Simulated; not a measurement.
The calculation used an electronic-structure code, DFT PBE, scalar-relativistic, plane waves, PAW. All cells share a 420 eV cutoff and Γ-centred k meshes spaced about 0.3 Å⁻¹ or finer (0.25 for metals, 2π included). Collinear spin where magnetic atoms keep a moment.

Structures of KTi4Zn2, relaxed with PBE:

A. (no moments)

Space group P4mm (No. 99). a = 3.863 Å, b = 3.863 Å, c = 10.830 Å, α = 90.00°, β = 90.00°, γ = 90.00°
```json
{"atom": "K", "site": "1a", "symmetry": "4mm", "x": "0.0000", "y": "0.0000", "z": "0.0121"}
{"atom": "Ti", "site": "1a", "symmetry": "4mm", "x": "0.0000", "y": "0.0000", "z": "0.5034"}
{"atom": "Ti", "site": "1b", "symmetry": "4mm", "x": "0.5000", "y": "0.5000", "z": "0.5040"}
{"atom": "Ti", "site": "2c", "symmetry": "2mm.", "x": "0.0000", "y": "0.5000", "z": "0.6904"}
{"atom": "Zn", "site": "2c", "symmetry": "2mm.", "x": "0.0000", "y": "0.5000", "z": "0.3048"}
```

B. (no moments)

Space group Pmmm (No. 47). a = 3.832 Å, b = 4.010 Å, c = 10.451 Å, α = 90.00°, β = 90.00°, γ = 90.00°
| atom | site | symmetry | x | y | z |
| --- | --- | --- | --- | --- | --- |
| K | 1d | mmm | 0.5000 | 0.0000 | 0.5000 |
| Ti | 1b | mmm | 0.5000 | 0.0000 | 0.0000 |
| Ti | 1e | mmm | 0.0000 | 0.5000 | 0.0000 |
| Ti | 2t | mm2 | 0.5000 | 0.5000 | 0.8081 |
| Zn | 2q | mm2 | 0.0000 | 0.0000 | 0.1955 |

C. (no moments)

Space group P-4m2 (No. 115). a = 3.873 Å, b = 3.873 Å, c = 10.627 Å, α = 90.00°, β = 90.00°, γ = 90.00°
```csv
atom,site,symmetry,x,y,z
K,1b,-4m2,0.5000,0.5000,0.0000
Ti,2g,2mm.,0.5000,0.0000,0.3047
Ti,1c,-4m2,0.5000,0.5000,0.5000
Ti,1d,-4m2,0.0000,0.0000,0.5000
Zn,2g,2mm.,0.5000,0.0000,0.6959
```

With PBE the energies per atom relative to A are: B +61 meV, C +19 meV.

Question: What do the differences become with r2SCAN (500 eV) at these PBE geometries?

Answer: Two of them come within 10 meV/atom on cells that aren't relaxed at this level, so their order isn't resolved.

```json
{"cell": "A", "group": "P4mm", "coarse PBE screen (meV/atom, to 10)": "0", "PBE, fine mesh (meV/atom)": "0", "r2SCAN at the PBE cell (meV/atom)": "0", "r2SCAN pressure (GPa)": "-1.1", "gap PBE (eV)": "0.00", "gap r2SCAN (eV)": "0.00"}
{"cell": "B", "group": "Pmmm", "coarse PBE screen (meV/atom, to 10)": "70", "PBE, fine mesh (meV/atom)": "61", "r2SCAN at the PBE cell (meV/atom)": "52", "r2SCAN pressure (GPa)": "-1.1", "gap PBE (eV)": "0.00", "gap r2SCAN (eV)": "0.00"}
{"cell": "C", "group": "P-4m2", "coarse PBE screen (meV/atom, to 10)": "20", "PBE, fine mesh (meV/atom)": "19", "r2SCAN at the PBE cell (meV/atom)": "1", "r2SCAN pressure (GPa)": "-1.2", "gap PBE (eV)": "0.00", "gap r2SCAN (eV)": "0.00"}
```

Energies count from A, gaps are read on the mesh, and pressure is positive in compression.

Even the lowest cell shown lies +0.14 eV/atom against the elements' standard structures at this level. The k mesh leaves some 4 meV/atom of noise in the energy of each metallic cell. A magnetic state wasn't ruled out in cells without spin, among them Pmmm. Trial moments fell under 0.15 μB along the way in P4mm and P-4m2; another start might hold them. With atoms moved at random, A ended within 5 meV/atom of its own energy, in a cell of lower symmetry. With atoms moved at random, B and C came back.

Wall time of the runs, where recorded: PBE single point (3 runs, 7 atoms), 18 to 30 s each on one thread; r2SCAN single point (3 runs, 7 atoms), 30 to 41 s each on one thread; PBE cell relaxation (3 runs, 7 atoms), 1.8 to 4 min each on one thread; PBE phonon run, 9.6 min on 3 threads. They ran on Intel Xeon 6975P-C (Granite Rapids). Launch command of the longest: `dft run input.yaml --threads 3 --pin off --max-ram 7680MiB --backend cpu --events-out ev --progress --plain --runs-dir out`. Each time covers all that its run computed. The hosts were shared, and the program was a development build.
